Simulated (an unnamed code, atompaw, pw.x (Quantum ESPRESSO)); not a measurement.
# Equation-of-state test of one PAW (atompaw) potential (dysprosium)

- Element: dysprosium
- Generator: atompaw 4.2.0.5
- Type: PAW
- Functional: PBE
- Relativity: scalar-relativistic
- Frozen core: [Kr] 4d10
- Valence charge: 20
- Reference configuration: 4f10 5s2 5p6 5d0 6s2 6p0
- Partial waves: 5s (bound); 6s (bound); 5p (bound); 6p (bound, empty); 5d (bound, empty); 5d channel at 0.65 Ry; 4f (bound); 4f channel at 0.25 Ry
- Local potential: troulliermartins scheme with l = 4 at 0 Ry, radius 1.95 bohr
- Core correction: smooth core density matched at 2.95 bohr
- Augmentation charge: besselshape compensation charge, radius 2.30 bohr; PAW radius 3.00 bohr; waves and projectors: bloechl

Crystal test: bcc Dy in pw.x 7.5, no spin, 11³ k-points, Fermi–Dirac smearing 0.01 Ry, cutoffs 85/850 Ry. The lattice is a test structure that the element need not adopt, and mesh and smearing are coarse. Spin polarisation and strong correlation are left out, which matters for this element.

pw.x input:

```
&control
  calculation='scf', prefix='x', pseudo_dir='./', outdir='./tmp', tstress=.true., disk_io='none'
/
&system
  ibrav=0, nat=1, ntyp=1, ecutwfc=85, ecutrho=850, nbnd=18,
  occupations='smearing', smearing='fd', degauss=0.01
/
&electrons
  conv_thr=1e-09, mixing_beta=0.4, electron_maxstep=70
/
ATOMIC_SPECIES
Dy 1.0 Dy.UPF
CELL_PARAMETERS angstrom
  -2.04639461 2.04639461 2.04639461
  2.04639461 -2.04639461 2.04639461
  2.04639461 2.04639461 -2.04639461
ATOMIC_POSITIONS crystal
Dy 0.0000 0.0000 0.0000
K_POINTS automatic
11 11 11 0 0 0
```

```bash
pw.x < Dy.scf.in > Dy.scf.out
```

How does the run end?

It converges; the pressure is 0.42 GPa against 0.01 GPa from all-electron LAPW. This is a poor potential for the solid. The log shows:

```
     unit-cell volume          =     231.3262 (a.u.)^3
     number of electrons       =        20.00
     number of Kohn-Sham states=           18
     kinetic-energy cutoff     =      85.0000  Ry
     charge density cutoff     =     850.0000  Ry
     scf convergence threshold =      1.0E-09
     Exchange-correlation= SLA PW PBX PBC
     number of k points=    56  Fermi-Dirac smearing, width (Ry)=  0.0100
     iteration #  1     ecut=    85.00 Ry     beta= 0.40
     total energy              =    -773.28253309 Ry
     estimated scf accuracy    <       3.66869492 Ry
     iteration #  2     ecut=    85.00 Ry     beta= 0.40
     total energy              =    -778.38999676 Ry
     estimated scf accuracy    <      10.11362310 Ry
     iteration #  3     ecut=    85.00 Ry     beta= 0.40
     total energy              =    -777.37850564 Ry
     estimated scf accuracy    <       4.28825310 Ry
     iteration #  4     ecut=    85.00 Ry     beta= 0.40
     total energy              =    -777.29419011 Ry
     estimated scf accuracy    <       1.41086934 Ry
     [... 19 iterations left out ...]
     iteration # 24     ecut=    85.00 Ry     beta= 0.40
     total energy              =    -777.35869159 Ry
     estimated scf accuracy    <       0.00000049 Ry
     iteration # 25     ecut=    85.00 Ry     beta= 0.40
     total energy              =    -777.35869167 Ry
     estimated scf accuracy    <       0.00000018 Ry
     iteration # 26     ecut=    85.00 Ry     beta= 0.40
     total energy              =    -777.35869168 Ry
     estimated scf accuracy    <          8.0E-09 Ry
     iteration # 27     ecut=    85.00 Ry     beta= 0.40
     the Fermi energy is    10.4699 ev
!    total energy              =    -777.35869168 Ry
     estimated scf accuracy    <          2.9E-10 Ry
     smearing contrib. (-TS)   =      -0.08097488 Ry
     convergence has been achieved in  27 iterations
          total   stress  (Ry/bohr**3)                   (kbar)     P=        4.18
     Message from routine punch:
     Nothing written, as per user request (disk_io='none')
```

One of the runs behind this, made with atompaw, took 39 s of wall time on one thread (processor not recorded). Launch command: `atompaw < Dy.input > Dy.log`.
